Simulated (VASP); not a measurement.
# Ir (P6_3/mmc) in VASP: further runs, part 2 of 2

VASP 6.6.1. Earlier steps stand in the parts before.

### Step 3. Single point, BLYP

This run uses another cell than the first one, of 13.46 Å³/atom, 0.880 times its volume.

INCAR

```
PREC = Accurate
ENCUT = 520
EDIFF = 1E-6
ISMEAR = -1
SIGMA = 0.1
LREAL = False
LASPH = True
NELM = 100
ALGO = Normal
ISIF = 2
LWAVE = False
LCHARG = False
GGA = B5
ALDAX = 1.0
AGGAX = 1.0
AGGAC = 1.0
ALDAC = 0.0
NBANDS = 26
```

KPOINTS

```
Automatic mesh
0
Gamma
  15 15 4
```

POSCAR

```
Ir
1.0
    2.6693535070      0.0000000000      0.0000000000
   -1.3346767535      2.3117279488      0.0000000000
    0.0000000000      0.0000000000      8.7226328104
Ir
4
Direct
    1.0000000000      1.0000000000      1.0000000000
    1.0000000000      1.0000000000      0.5000000000
    0.3333333333      0.6666666667      0.2500000000
    0.6666666667      0.3333333333      0.7500000000
```

Potentials or basis: VASP PAW PBE potentials, release 64 (Ir).

Command:

```bash
$ cat potpaw_PBE.64/Ir/POTCAR > POTCAR
$ mpirun -np 1 vasp_std > vasp.out
```

OUTCAR:

```text
PREC = Accurate
   ENCUT = 520
   EDIFF = 1E-6
   ISMEAR = -1
   LREAL = False
   LASPH = True
   NELM = 100
   ISIF = 2
   GGA = B5

 ion  position               nearest neighbor table
   1  0.000  0.000  0.000-   3 2.67   4 2.67   4 2.67   3 2.67   4 2.67   3 2.67
   2  0.000  0.000  0.500-   3 2.67   4 2.67   4 2.67   3 2.67   4 2.67   3 2.67
   3  0.333  0.667  0.250-   1 2.67   2 2.67   1 2.67   2 2.67   1 2.67   2 2.67
   4  0.667  0.333  0.750-   1 2.67   2 2.67   1 2.67   2 2.67   1 2.67   2 2.67

  LATTYP: Found a hexagonal cell.
[... 899 lines left out ...]
  --------------------------------------------------------------------------------------
  -------------------------------------------------------------------------------------
  Total       18.6457954     18.6457954     18.7037281      0.0000000      0.0000000     -0.0000000
  in kB      555.0103611    555.0103612    556.7347846      0.0000000      0.0000000     -0.0000000
  external PRESSURE =     555.5851690 kB  Pullay stress =       0.0000000 kB

 VOLUME and BASIS-vectors are now :
 -----------------------------------------------------------------------------
  energy-cutoff  :      520.00
  volume of cell :       53.83
      direct lattice vectors                 reciprocal lattice vectors
     2.669353507  0.000000000  0.000000000     0.374622543  0.216288426  0.000000000
    -1.334676753  2.311727949  0.000000000     0.000000000  0.432576853  0.000000000
     0.000000000  0.000000000  8.722632810     0.000000000  0.000000000  0.114644285

 POSITION                                       TOTAL-FORCE (eV/Angst)
 -----------------------------------------------------------------------------------
      0.00000      0.00000      0.00000        -0.000000      0.000000      0.000000
      0.00000      0.00000      4.36132        -0.000000      0.000000      0.000000
     -0.00000      1.54115      2.18066         0.000000     -0.000000     -0.000000
      1.33468      0.77058      6.54197        -0.000000      0.000000     -0.000000
 -----------------------------------------------------------------------------------
    total drift:                                0.000000     -0.000000      0.000000

  FREE ENERGIE OF THE ION-ELECTRON SYSTEM (eV)
  ---------------------------------------------------
  free  energy   TOTEN  =       -28.5577209142 eV

  energy  without entropy=      -28.4433115297  energy(sigma->0) =      -28.50051622
```

OSZICAR:

```text
N       E                     dE             d eps       ncg     rms          rms(c)
DAV:   1     0.398422708516E+03    0.39842E+03   -0.16333E+04  4220   0.141E+03
DAV:   2    -0.112304335708E+02   -0.40965E+03   -0.38620E+03  4250   0.430E+02
DAV:   3    -0.299844547243E+02   -0.18754E+02   -0.17606E+02  4886   0.104E+02
DAV:   4    -0.304536198606E+02   -0.46917E+00   -0.46475E+00  4688   0.151E+01
DAV:   5    -0.304636270691E+02   -0.10007E-01   -0.10002E-01  4770   0.208E+00    0.355E+01
DAV:   6    -0.289158804412E+02    0.15477E+01   -0.20825E+00  4690   0.148E+01    0.153E+01
DAV:   7    -0.285848987169E+02    0.33098E+00   -0.84665E-01  4994   0.915E+00    0.252E+00
DAV:   8    -0.285700633397E+02    0.14835E-01   -0.45984E-02  5556   0.289E+00    0.167E+00
DAV:   9    -0.285620988873E+02    0.79645E-02   -0.26716E-02  4410   0.177E+00    0.144E+00
DAV:  10    -0.285576894054E+02    0.44095E-02   -0.15846E-03  4390   0.472E-01    0.430E-02
DAV:  11    -0.285577139359E+02   -0.24530E-04   -0.72469E-05  4610   0.970E-02    0.240E-02
DAV:  12    -0.285577216984E+02   -0.77625E-05   -0.15961E-05  4472   0.362E-02    0.840E-03
DAV:  13    -0.285577205501E+02    0.11483E-05   -0.43686E-07  2344   0.813E-03    0.195E-03
DAV:  14    -0.285577209142E+02   -0.36410E-06   -0.12158E-07  2274   0.368E-03
   1 F= -.28557721E+02 E0= -.28500516E+02  d E =-.114409E+00
```

stdout:

```text
POSCAR found type information on POSCAR Ir
 POSCAR found :  1 types and       4 ions
 scaLAPACK will be used
 -----------------------------------------------------------------------------
|                                                                             |
|                                                                             |
|     You enforced a specific xc type in the INCAR file but a different       |
|     I HOPE YOU KNOW WHAT YOU ARE DOING!                                     |
|                                                                             |
 -----------------------------------------------------------------------------

 LDA part: xc-table for (Slater(with rela. corr.)+VWN5), standard interpolation
 POSCAR, INCAR and KPOINTS ok, starting setup
 FFT: planning ... GRIDC
 FFT: planning ... GRID_SOFT
 FFT: planning ... GRID
 WAVECAR not read
 entering main loop
```

Run time: 2.6 min. Hardware: 1 thread of Intel Xeon Platinum 8175M at 2.50GHz (Skylake/Cascade Lake), shared host; peak memory 0.23 GiB.

Results:

| Quantity | Value |
| --- | --- |
| Free energy | -28.5577 eV |
| Pressure | 55.6 GPa |
| Band gap on the k mesh | none (metal or under the smearing width) |

Levels at points of the mesh, in eV from the Fermi level:
```
           k point  band 14  band 15  band 16  band 17  band 18  band 19  band 20  band 21  band 22  band 23
(0.00, 0.00, 0.00)    -3.60    -3.60    -1.96    -1.96    -1.14    -1.14    -0.57    -0.39    -0.39     0.75
(0.00, 0.00, 0.50)    -3.91    -2.67    -2.67    -1.52    -1.52    -1.52    -1.52     0.22     0.22     0.22
```

Caveat: the pressure on the cell as given is tens of GPa; the PAW data sets were made with another functional, which shifts forces and pressure a little.
